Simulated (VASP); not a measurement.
# ZrH6 (Pm-3m) in VASP: notebook, part 2 of 2

VASP 6.6.1.

## (3) Relaxation of cell and atoms, PBE (species swapped into the SmB6 type (Pm-3m, No. 221))

File INCAR:

```
PREC = Accurate
ENCUT = 600
EDIFF = 1E-7
ISMEAR = 0
SIGMA = 0.1
LREAL = F
LASPH = T
NELM = 80
ALGO = Fast
ISIF = 3
LWAVE = F
LCHARG = F
GGA = PE
IBRION = 2
NSW = 100
EDIFFG = -0.01
```

File KPOINTS:

```
regular mesh
0
Gamma
  12 12 12
```

File POSCAR:

```
ZrH6
1.0
    3.3608854754      0.0000000000      0.0000000000
    0.0000000000      3.3608854754      0.0000000000
    0.0000000000      0.0000000000      3.3608854754
Zr H
1 6
Direct
    0.5000000000      0.5000000000      0.5000000000
    0.0000000000      0.0000000000      0.3460938038
    0.0000000000      0.0000000000      0.6539061962
    0.3460938038      0.0000000000      0.0000000000
    0.6539061962      0.0000000000      0.0000000000
    0.0000000000      0.3460938038      0.0000000000
    0.0000000000      0.6539061962      0.0000000000
```

Potentials or basis: VASP PAW PBE potentials, release 64 (Zr_sv, H).

Launch:

```console
$ cat potpaw_PBE.64/Zr_sv/POTCAR potpaw_PBE.64/H/POTCAR > POTCAR
$ mpirun -np 1 vasp_std > vasp.out
```

OUTCAR:

```text
PREC = Accurate
   ENCUT = 600
   EDIFF = 1E-7
   ISMEAR = 0
   LREAL = F
   LASPH = T
   NELM = 80
   ISIF = 3
   GGA = PE
   IBRION = 2
   NSW = 100
   EDIFFG = -0.01

 ion  position               nearest neighbor table
   1  0.500  0.500  0.500-
   2  0.000  0.000  0.346-
   3  0.000  0.000  0.654-
   4  0.346  0.000  0.000-
   5  0.654  0.000  0.000-
   6  0.000  0.346  0.000-
   7  0.000  0.654  0.000-

  LATTYP: Found a simple cubic cell.
 ALAT       =     3.3608854754

  Lattice vectors:

 A1 = (   3.3608854754,   0.0000000000,   0.0000000000)
 A2 = (   0.0000000000,   3.3608854754,   0.0000000000)
 A3 = (   0.0000000000,   0.0000000000,   3.3608854754)

Analysis of symmetry for initial positions (statically):
[... 371 lines left out ...]
      1     -41.7016      2.00000
      2     -19.6174      2.00000
      3     -19.6174      2.00000
      4     -19.6174      2.00000
      5      -6.2943      2.00000
      6       1.6246      2.00000
      7       1.6246      2.00000
      8       8.9983      0.00000
      9       8.9983      0.00000
     10       8.9983      0.00000
     11       9.8408      0.00000
     12       9.8408      0.00000
     13      10.2081      0.00000
[... 354 lines left out ...]
  band No.  band energies     occupation
      1     -41.6539      2.00000
      2     -19.9459      2.00000
      3     -19.8645      2.00000
      4     -19.5588      2.00000
      5      -3.5681      2.00000
      6      -0.5424      2.00000
      7       0.2963      2.00000
      8       6.1346      2.00000
      9       7.6761      2.00000
     10       8.6442      0.00000
     11       8.8913      0.00000
     12      10.6777      0.00000
     13      11.1589      0.00000

 [... further k-points ...]

------------------------ aborting loop because EDIFF is reached ----------------------------------------

  FORCE on cell =-STRESS in cart. coord.  units (eV):
  Direction    XX          YY          ZZ          XY          YZ          ZX
  --------------------------------------------------------------------------------------
  -------------------------------------------------------------------------------------
  Total        0.0310191      0.0310191      0.0310191      0.0000000      0.0000000      0.0000000
  in kB        1.3020369      1.3020369      1.3020369      0.0000000      0.0000000      0.0000000
  external PRESSURE =       1.3020369 kB  Pullay stress =       0.0000000 kB
[... 22 lines left out ...]
  FREE ENERGIE OF THE ION-ELECTRON SYSTEM (eV)
  ---------------------------------------------------
  free  energy   TOTEN  =       -25.1105497707 eV

  energy  without entropy=      -25.1054938983  energy(sigma->0) =      -25.10802183

 reached required accuracy - stopping structural energy minimisation
```

It took 2.6 min on 1 thread of Intel Xeon Platinum 8559C (Emerald Rapids), shared host; peak memory 0.19 GiB.

Results:

| Item | Value |
| --- | --- |
| Free energy | -25.1105 eV |
| Relaxed volume | 5.45 Å³/atom |
| Relaxed cell | a = 3.367 Å, b = 3.367 Å, c = 3.367 Å, α = 90.00°, β = 90.00°, γ = 90.00° |
| Space group after relaxing (to 0.05 Å) | Pm-3m (No. 221) |
| Energy gained by relaxing | 0.2 meV/atom |
| Ionic steps | 5 |
| Pressure after relaxing | 0.1 GPa |
| Band gap on the k mesh | none (metal or under the smearing width) |

The path:
```csv
step,energy change (eV),largest force (eV/Å),pressure (GPa),volume (Å³)
1,0.0000,0.0399,0.07,37.96
2,-0.0004,0.0293,0.17,37.98
3,-0.0009,0.0009,0.44,38.01
4,-0.0010,0.0034,0.47,38.02
5,-0.0012,0.0005,0.13,38.17
```

Final structure:
```xyz
7
Lattice="3.3670 0.0000 0.0000 0.0000 3.3670 0.0000 0.0000 0.0000 3.3670" Properties=species:S:1:pos:R:3 pbc="T T T"
Zr    1.6835    1.6835    1.6835
H     0.0000    0.0000    1.1746
H     0.0000    0.0000    2.1923
H     1.1746    0.0000    0.0000
H     2.1923    0.0000    0.0000
H     0.0000    1.1746    0.0000
H     0.0000    2.1923    0.0000
```

## (4) Single point, PBE (species swapped into the SmB6 type (Pm-3m, No. 221))

File INCAR:

```
SYSTEM = ZrH6
  PREC = Accurate
  ENCUT = 520
  EDIFF = 1E-7
  ISMEAR = 0
  SIGMA = 0.1
  LREAL = .False.
  LASPH = .True.
  NELM = 60
  ALGO = Normal
  ISIF = 2
  LWAVE = .False.
  LCHARG = .False.
  GGA = PE
  NBANDS = 18
```

File KPOINTS:

```
Automatic mesh
0
Gamma
  4 4 4
  0 0 0
```

File POSCAR:

```
ZrH6
1.0
    3.9274461300      0.0000000000      0.0000000000
    0.0000000000      3.9274461300      0.0000000000
    0.0000000000      0.0000000000      3.9274461300
Zr H
1 6
Direct
    0.5000000000      0.5000000000      0.5000000000
    0.0000000000      0.0000000000      0.2994000000
    0.0000000000      0.0000000000      0.7006000000
    0.2994000000      0.0000000000      0.0000000000
    0.7006000000      0.0000000000      0.0000000000
    0.0000000000      0.2994000000      0.0000000000
    0.0000000000      0.7006000000      0.0000000000
```

Launch:

```console
$ cat potpaw_PBE.64/Zr_sv/POTCAR potpaw_PBE.64/H/POTCAR > POTCAR
$ mpirun -np 1 vasp_std > vasp.out
```

Run time: 16 s. Hardware: 1 thread of Intel Xeon Platinum 8559C (Emerald Rapids), shared host; peak memory 0.16 GiB.

It converged, with:

```
Free energy            : -21.9774 eV
Pressure               : -23.7 GPa
Largest force          : 0.216 eV/Å
Band gap on the k mesh : none (metal or under the smearing width)
```

Forces on the atoms (eV/Å):
```
Zr   0.000  0.000  0.000
H    0.000  0.000  0.216
H    0.000  0.000 -0.216
H    0.216  0.000  0.000
H   -0.216  0.000  0.000
H    0.000  0.216  0.000
H    0.000 -0.216  0.000
```

Levels at points of the mesh, in eV from the Fermi level:
```
           k point  band 5  band 6  band 7  band 8  band 9  band 10  band 11  band 12  band 13  band 14
(0.00, 0.00, 0.00)  -10.49   -2.83   -2.83   -0.32   -0.32    -0.32     1.24     1.24     1.24     1.71
(0.50, 0.00, 0.00)   -9.25   -6.25   -1.18   -1.16   -1.16    -0.82     1.37     1.68     2.35     2.69
(0.50, 0.50, 0.00)   -8.45   -5.17   -5.17   -1.46    0.18     0.39     0.39     0.54     1.88     2.94
(0.50, 0.50, 0.50)   -6.79   -5.40   -5.40   -5.40    1.94     1.94     2.10     2.10     2.10     2.50
```

Caveat: the k mesh is coarse (spacing up to 0.40 Å⁻¹), so the values aren't converged; so large a pressure means that the cell lies far from this level's equilibrium, or that cutoff or potentials fall short.

## (5) Summary

```tsv
task	cell	k mesh	cutoff (eV)	mesh quality	gap on the mesh (eV)	pressure (GPa)
single point	species swapped into the SmB6 type (Pm-3m, No. 221)	12 × 12 × 12	520	not flagged	none	-0.3
relaxation of cell and atoms	relaxed from: species swapped into the SmB6 type (Pm-3m, No. 221)	12 × 12 × 12	600	not flagged	none	0.1
single point	species swapped into the SmB6 type (Pm-3m, No. 221)	4 × 4 × 4	520	coarse	none	-23.7
```

Alike in all rows: level PBE; potentials or basis VASP PAW PBE potentials, release 64 (Zr_sv, H); no spin polarisation; smearing gaussian 0.1 eV.

Caveats: some runs use coarse meshes; so large a pressure means that the cell lies far from this level's equilibrium, or that cutoff or potentials fall short (some runs).

Absolute energies hang on the potentials; compare differences alone.
